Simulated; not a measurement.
Input

```yaml
crystal:
  lattice:
    - [0.0, 2.916058825, 2.916058825]
    - [2.916058825, 0.0, 2.916058825]
    - [2.916058825, 2.916058825, 0.0]
  atoms:
    - { symbol: W, position: [0.125, 0.125, 0.125] }
    - { symbol: W, position: [0.875, 0.875, 0.875] }
hamiltonian:
  xc: pbe
  pseudopotentials:
    kind: paw
    paw:
      W: "pseudopotentials/W.paw"
basis:
  ecutwfc: 420
  fft_grid_basis: typed
kpoints:
  mp_grid: { grid: [15, 15, 15], shift: [0, 0, 0] }
magnetization:
  spin_polarized: false
scf:
  occupations: { method: fermi_dirac, width: 0.1 }
```

and its output:

```
Engine: dft, x86_64-unknown-linux-gnu
Pseudopotentials: kind: paw
Pseudopotential: W, paw, valence charge 14, recommended cutoff 420 eV (normal) 
Functional definition: PBE
  parameter kappa = 0.804
  parameter beta = 0.06672455060314922
  exchange = pbe_x(kappa = kappa, mu = beta*pi^2/3)
  correlation = pbe_c(beta = beta)
Crystal: 2 atoms, lattice volume = 49.593 Å³
Basis set: ecut = 420 eV, 941 PW (Γ)
Bands: 18, of which v1, the nominal top of the filled ones, is band 14 counted from 1 (13 counted from 0)
Symmetry: 48 space group operations
Space group: Fd-3m (ITA 227), of the structure as read, at distance tolerance 3.7e-5 Å
k-points: 120 of 3375
Non-local potential: W, projectors of the file, l = 0: 3, l = 1: 2, l = 2: 2, l = 3: 1
PAW form: soft (Blöchl's): semilocal exchange-correlation on the pseudo side does not see the compensation charge
PAW one-centre angular grid: W, 590 points (default); XC on 64 Gauss nodes
Initial density: superposition of atomic densities (neutral atoms: chi_scale 0, normalization atom), corrected by the library's trained network
Initial wavefunctions: pseudopotential atomic-orbital guess
Functional: x = pbe(κ = 0.804, μ = 0.2195149727645171), c = pbe(β = 0.06672455060314922)
SCF iter   1: F=—  HF=-20764.384462 eV  |F-HF|=—  |Δ(HF+E_count)|=         —  Δρ=4.75e-3  dr2=4.58e-3  ethr=1.77e-3  ⟨swp⟩=5.1  Hψ=10249  notcnv=0
SCF iter   2: F=—  HF=-20764.384953 eV  |F-HF|=—  |Δ(HF+E_count)|=   4.91e-4  Δρ=2.69e-3  dr2=1.74e-3  ethr=1.63e-5  ⟨swp⟩=1.2  Hψ=3303  notcnv=0
SCF iter   3: F=—  HF=-20764.385357 eV  |F-HF|=—  |Δ(HF+E_count)|=   4.04e-4  Δρ=3.04e-4  dr2=5.72e-5  ethr=6.20e-6  ⟨swp⟩=2.5  Hψ=3165  notcnv=0
SCF iter   4: F=—  HF=-20764.385374 eV  |F-HF|=—  |Δ(HF+E_count)|=   1.74e-5  Δρ=5.98e-5  dr2=1.40e-6  ethr=2.04e-7  ⟨swp⟩=2.0  Hψ=2893  notcnv=0
SCF iter   5: F=—  HF=-20764.385375 eV  |F-HF|=—  |Δ(HF+E_count)|=   8.91e-7  Δρ=1.33e-5  dr2=1.05e-7  ethr=4.99e-9  ⟨swp⟩=2.0  Hψ=2905  notcnv=0
SCF iter   6: F=-20764.385375 eV  HF=-20764.385375 eV  |F-HF|=8.57e-9  |Δ(HF+E_count)|=   7.17e-8  Δρ=4.23e-6  dr2=1.11e-8  ethr=3.57e-10  ⟨swp⟩=2.0  Hψ=4327  notcnv=0
SCF 1 converged in 6 iterations: F = -20764.385375 eV  dr2 = 1.11e-8
SCF converged after 6 iterations
Free energy (F): -20764.385375 eV
Harris-Foulkes:  -20764.385375 eV  (|F-HF|=8.57e-9)
Internal energy: -20764.289743 eV  (E = F + TS)
E sigma→0 (E₀):  -20764.337559 eV
Entropy (-TS):   -0.095632 eV (-47.816 meV/atom)
Fermi energy:    12.376066 eV
--- Per-component energies (eV) ---
  E_band       = -413.504534
  E_kinetic    = 892.536829
  E_local      = -2217.048191  (includes V_loc(G=0)·N_el)
  E_nonlocal   = 10.756669
  E_hartree    = 810.255324
  E_xc         = -527.599954
  E_vxc        = -469.462451  (∫ρ·V_xc dr)
  E_paw        = -17126.362829  (= ΣΔE_a)
  E_vpaw       = -250.796077  (= ΣTr[D̂ρ^β])
  E_aug_tail   = -0.000121  (compensation charges beyond the density's cutoff)
  E_ewald      = -2606.827469
  E_smearing   = -0.095632  (= −TS)
  E_closure    = 0.000000  (closes the sum)
  Σ components = -20764.385375   (vs F -20764.385375, Δ=0.00e0)
```

Launched by

```sh
dft run input.yaml --threads 1 --pin off --max-ram 3584MiB --backend cpu --events-out ev --progress --plain --runs-dir out
```

On 1 thread of Intel(R) Xeon(R) Platinum 8259CL CPU @ 2.50GHz (Skylake/Cascade Lake) (shared host) this took about 4.9 s of wall time and 4.5 s of CPU time.
